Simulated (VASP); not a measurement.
Crystal: ScCu.

```
Sc Cu
1.0
     0.00000    2.48854    2.48854
     2.48854    0.00000    2.48854
     2.48854    2.48854    0.00000
Sc Cu
1 1
Cartesian
  0.0000 0.0000 0.0000
  2.4885 2.4885 2.4885
```

The cell was built by a generator and needn't be a form met in nature.

| Quantity | Value |
| --- | --- |
| Program | VASP 6.6.1 |
| Task | relaxation of cell and atoms |
| Functional | r2SCAN |
| Dispersion | D3(BJ) |
| Potentials or basis | VASP PAW PBE potentials, release 64 (Sc_sv, Cu) |
| Cutoff | 600 eV |
| k mesh | 9 × 9 × 9 |
| Occupations | methfessel-paxton, width 0.1 eV |
| Spin | no spin polarisation |

At the start: pressure 23.7 GPa; volume 15.41 Å³/atom.

Task: Where does the relaxation end?

Result: Over 3 steps the energy falls by 210.6 meV/atom and the volume is 18.75 Å³/atom (+21.7 %); space group Fm-3m (No. 225, to 0.05 Å).

Step by step:
```tsv
step	energy change (eV)	largest force (eV/Å)	pressure (GPa)	volume (Å³)
1	0.0000	0.0000	23.74	30.82
2	-0.2992	0.0000	-7.67	42.17
3	-0.4211	0.0000	-0.07	37.51
```

Final structure:
```
CELL_PARAMETERS angstrom
0.00000 2.65681 2.65681
2.65681 0.00000 2.65681
2.65681 2.65681 0.00000
ATOMIC_POSITIONS crystal
Sc 0.00000 0.00000 0.00000
Cu 0.50000 0.50000 0.50000
```

Caveat: the volume moved by over 15 % at a fixed basis, so the end points are rough; the PAW data sets were made with another functional, which shifts forces and pressure a little; pairwise dispersion overbinds metals, which lowers pressure and volume.

Time and hardware: the r2SCAN+D3(BJ) cell relaxation behind this (2 atoms in its input) took 3 min on one MPI rank of Intel Xeon Platinum 8488C (Sapphire Rapids). Command: `mpirun -np 1 vasp_std > vasp.out`. The host was shared with other jobs, which can slow a run.
